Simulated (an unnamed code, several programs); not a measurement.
An ordered 4-atom cell of BeZnSe₂ on the zincblende lattice (P-4m2), relaxed with r2SCAN in the unnamed code (plane waves, PAW): the symmetry is P-4m2 (No. 115, tetragonal); conventional cell a = 3.813 Å, c = 5.466 Å, 19.87 Å³ an atom. Be has 4 Se at 2.27 Å; Se has 2 Be at 2.27 Å and 2 Zn at 2.43 Å; Zn has 4 Se at 2.43 Å. The cell was then scaled with its shape and fractional coordinates held, which makes it stiffer than a relaxed compression. All values are calculated for a non-magnetic cell, which may be hypothetical.

```
V (Å³/atom)  E (meV/atom)
     18.677         17.99
     19.869          0.00
     20.465          3.85
     21.061         14.64
```

(1) Pass a cubic E = c₀ + c₁u + c₂u² + c₃u³, with u = V − 20.018 Å³, through these points.

(2) Where is the minimum, and what bulk modulus follows?

(3) Predict the energy and the pressure at the withheld volume, 19.273 Å³.

## Answers

(1) c₀ = 0.25, c₁ = +3.315, c₂ = 11.054, c₃ = -0.9585 (meV and Å³).

(2) dE/du = 0 at u = -0.147, so V₀ = 19.87 Å³. B = V₀ d²E/dV² = 19.87 × (2c₂ + 6c₃u) = 19.87 × 22.954 = 456 meV/Å³, and 1 meV/Å³ is 0.16022 GPa: 73 GPa. A third-order Birch-Murnaghan fit to all five points gives 19.87 Å³ and 72 GPa.

(3) With u = -0.745: E ≈ 4.31 meV and P = −dE/dV ≈ +2.36 GPa. The run gives 4.26 meV and, from its stress, +2.35 GPa.

Timing: 5 of the runs behind this (r2SCAN single point; inputs of 4 atoms) took 8.5 to 9.5 s of wall time each (median 8.8 s), on 2 threads of Arm Neoverse V1. Launch command: `dft run input.yaml --threads 2 --pin off --max-ram 2764MiB --backend cpu --events-out ev --progress --plain --runs-dir out`. The hosts were shared, and the unnamed code was a development build.
